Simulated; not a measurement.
The elements of this relaxed trial crystal are hidden behind letters.

```
lattice vectors (Å)
  -2.3009    2.3009    4.7241
   2.3009   -2.3009    4.7241
   2.3009    2.3009   -4.7241
fractional positions
X 0.7773 0.7773 0.0000
X 0.2227 0.2227 0.0000
Z 0.5000 0.0000 0.5000
Z 0.0000 0.5000 0.5000
Z 0.5000 0.5000 0.0000
Q 0.0000 0.0000 0.0000
```

Theory: DFT PBE, scalar-relativistic, plane waves, PAW. Cutoff 420 eV, Γ-centred 12×12×12 mesh (6-atom cell), Gaussian smearing of 0.10 eV, no spin polarisation.

| Item | Value |
| --- | --- |
| Space group | I4/mmm (No. 139) |
| Conventional cell | a = 4.602 Å, c = 9.448 Å |
| Volume per atom | 16.67 Å³ |
| Density | 7.56 g/cm³ |
| Formation energy | +0.21 eV/atom |
| Gap on the 12×12×12 mesh of the 6-atom cell | 0 eV (a metal) |

Energies are uncorrected and count from the elements' standard states at the same level.

Q: X is a d-block element of period 6, Z is a p-block element of period 3 and Q is a p-block element of period 2. Which elements are they?

A: X = Hf, Z = Si, Q = N, so the formula is Hf2Si3N. Density times volume gives a mean mass of 7.56 × 16.67/1.6605 = 75.9 u per atom, and this set has 75.9 u. Hf has 1 N at 2.10 Å, 1 Si at 2.62 Å and 4 Si at 3.12 Å; Si on a site of symmetry mmm has 2 N at 2.30 Å, 2 Si at 2.30 Å and 4 Hf at 3.12 Å; around N lie 2 Hf at 2.10 Å and 4 Si at 2.30 Å; 1 more site not described. Other sets within the hints have nearly the same mass, so mass alone doesn't settle it; this one was computed.

Spin–orbit coupling, which can matter for Hf, is left out. The cell is a metal run without spin; a magnetic state may lie lower. A structure relaxed within its symmetry needn't be a true minimum. Another cell of Hf2Si3N relaxed alike, in P-3m1, lies 217 meV/atom lower, so this cell isn't the stable form at this level.

Wall-clock times with 6 atoms in the input, where recorded: PBE single point, 10 s; PBE cell relaxation (3 runs), 2 to 9.6 min each. They ran on one thread of Intel Xeon at 2.5 GHz (Skylake/Cascade Lake). Launch command: `dft run input.yaml --threads 1 --pin off --max-ram 2560MiB --backend cpu --events-out ev --progress --plain --runs-dir out`. The times give a sense of scale, and aren't a controlled comparison. The hosts were shared, and the program was a development build.
